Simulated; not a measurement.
Molecular dynamics on a 2×2×2 supercell (32 atoms) of AlGaN2 (ordering on rocksalt), relaxed with r2SCAN. Forces come from PBE in a PAW code: a Nosé-Hoover thermostat at fixed volume, 300 K, steps of 1.5 fs. Classical nuclei, no spin polarisation; a few dozen steps show the first response, not equilibrium. The structure comes from a prototype and may be hypothetical.

```yaml
crystal:
  lattice:
    - [5.8451300317, 0.0, 0.0]
    - [0.0, 5.8451300317, 0.0]
    - [0.0, 0.0, 8.2744587813]
  atoms:
    - { symbol: Al, position: [0.0, 0.0, 0.0] }
    - { symbol: "N", position: [0.0, 0.0, 0.25] }
    - { symbol: Ga, position: [0.25, 0.25, 0.25] }
    - { symbol: "N", position: [0.25, 0.25, 0.0] }
    - { symbol: Al, position: [0.0, 0.0, 0.5] }
    - { symbol: "N", position: [0.0, 0.0, 0.75] }
    - { symbol: Ga, position: [0.25, 0.25, 0.75] }
    - { symbol: "N", position: [0.25, 0.25, 0.5] }
    - { symbol: Al, position: [0.0, 0.5, 0.0] }
    - { symbol: "N", position: [0.0, 0.5, 0.25] }
    - { symbol: Ga, position: [0.25, 0.75, 0.25] }
    - { symbol: "N", position: [0.25, 0.75, 0.0] }
    - { symbol: Al, position: [0.0, 0.5, 0.5] }
    - { symbol: "N", position: [0.0, 0.5, 0.75] }
    - { symbol: Ga, position: [0.25, 0.75, 0.75] }
    - { symbol: "N", position: [0.25, 0.75, 0.5] }
    - { symbol: Al, position: [0.5, 0.0, 0.0] }
    - { symbol: "N", position: [0.5, 0.0, 0.25] }
    - { symbol: Ga, position: [0.75, 0.25, 0.25] }
    - { symbol: "N", position: [0.75, 0.25, 0.0] }
    - { symbol: Al, position: [0.5, 0.0, 0.5] }
    - { symbol: "N", position: [0.5, 0.0, 0.75] }
    - { symbol: Ga, position: [0.75, 0.25, 0.75] }
    - { symbol: "N", position: [0.75, 0.25, 0.5] }
    - { symbol: Al, position: [0.5, 0.5, 0.0] }
    - { symbol: "N", position: [0.5, 0.5, 0.25] }
    - { symbol: Ga, position: [0.75, 0.75, 0.25] }
    - { symbol: "N", position: [0.75, 0.75, 0.0] }
    - { symbol: Al, position: [0.5, 0.5, 0.5] }
    - { symbol: "N", position: [0.5, 0.5, 0.75] }
    - { symbol: Ga, position: [0.75, 0.75, 0.75] }
    - { symbol: "N", position: [0.75, 0.75, 0.5] }
kpoints:
  mp_grid: { grid: [2, 2, 2] }
hamiltonian:
  xc: pbe
scf:
  occupations: { method: fermi_dirac, width: 0.026 }
md:
  ensemble: nvt_nose_hoover
  temperature: 300
  timestep: 1.5
  n_steps: 20
  initial_velocities: maxwell_boltzmann
  seed: 2572
```

Run as `dft run input.yaml --threads 4 --pin off --max-ram 3686MiB --backend cpu --events-out ev --progress --plain --runs-dir out`. Wall time 2 min on 4 threads of Arm Neoverse N1 (shared host); peak host memory 1.3 GiB.

**Question.** How do temperature and energy develop?

**Answer.** The temperature starts at 300 K, is lowest at step 13 (87 K, 19.5 fs) and ends at 123 K. The thermostat hasn't had time to restore it. The atoms start on their lattice sites with kinetic energy alone, so much of it first passes into potential energy. By the last step the atoms have moved 0.07 Å in the root mean square, the drift of the whole cell taken out, 0.12 Å at most.
```
step  t (fs)  T (K)  free energy F from step 0 (meV/atom)  kinetic energy (meV/atom)  largest force (eV/Å)
   0       0    300                                   0.0                       37.6                  0.00
   1     1.5    296                                   0.5                       37.1                  0.24
   2       3    286                                   1.8                       35.8                  0.49
   3     4.5    269                                   3.9                       33.7                  0.73
   4       6    247                                   6.6                       31.0                  0.95
   5     7.5    222                                   9.8                       27.8                  1.16
   6       9    196                                  13.2                       24.5                  1.34
   7    10.5    169                                  16.5                       21.2                  1.49
   8      12    145                                  19.6                       18.1                  1.60
   9    13.5    124                                  22.2                       15.5                  1.66
  10      15    107                                  24.3                       13.4                  1.67
  11    16.5     96                                  25.8                       12.0                  1.62
  12      18     89                                  26.6                       11.2                  1.53
  13    19.5     87                                  26.8                       10.9                  1.39
  14      21     89                                  26.6                       11.2                  1.31
  15    22.5     94                                  26.0                       11.8                  1.38
  16      24    101                                  25.3                       12.6                  1.44
  17    25.5    107                                  24.4                       13.4                  1.48
  18      27    114                                  23.7                       14.2                  1.51
  19    28.5    119                                  23.1                       14.9                  1.52
  20      30    123                                  22.6                       15.4                  1.56
```

Positions (Å) and forces (eV/Å) at step 20:
```
Al   0.069   0.040  -0.049    -0.145  -0.636   0.579
N   -0.035   0.010   2.045     0.185  -0.152   0.265
Ga   1.446   1.509   2.110     0.206  -0.575  -0.726
N    1.497   1.461  -0.027     0.161   0.196   0.071
Al   0.000  -0.081   4.213     0.167   0.381  -0.712
N    0.042  -0.041   6.208    -0.345   0.422  -0.052
Ga   1.459   1.541   6.124    -0.218  -1.157   1.024
N    1.406   1.479   4.129     0.401  -0.249   0.007
Al   0.070   2.917   0.003    -0.280   0.325  -0.088
N    0.042   2.950   2.034    -0.043  -0.038   0.334
Ga   1.482   4.467   2.091    -0.779  -0.492  -0.151
N    1.535   4.393  -0.024    -0.051  -0.181   0.129
Al  -0.047   2.850   4.105     0.043   0.928   0.339
N   -0.061   2.871   6.190     0.381   0.264   0.106
Ga   1.453   4.385   6.209    -0.282   0.235   0.075
N    1.432   4.377   4.170     0.472  -0.200  -0.149
Al   2.990  -0.050  -0.021    -0.380   0.365   0.218
N    2.872   0.021   2.101     0.556   0.092  -0.213
Ga   4.420   1.493   2.092    -0.221  -0.682  -0.277
N    4.434   1.429   0.033    -0.532   0.126  -0.245
Al   3.005  -0.009   4.126    -0.642   0.046   0.038
N    2.953   0.037   6.176     0.024  -0.155   0.047
Ga   4.392   1.419   6.274     0.254   0.091  -0.581
N    4.354   1.501   4.133    -0.027  -0.488   0.056
Al   2.957   2.874  -0.004    -0.184   0.247   0.204
N    2.954   2.952   2.095    -0.425  -0.513  -0.202
Ga   4.326   4.342   2.050     1.161   0.975  -0.074
N    4.466   4.339  -0.033    -0.794   0.253   0.136
Al   2.856   2.876   4.176     0.501   0.602  -0.632
N    2.909   2.935   6.197    -0.298  -0.320  -0.005
Ga   4.296   4.321   6.168     1.308   0.521   0.424
N    4.393   4.401   4.127    -0.175  -0.232   0.054
```
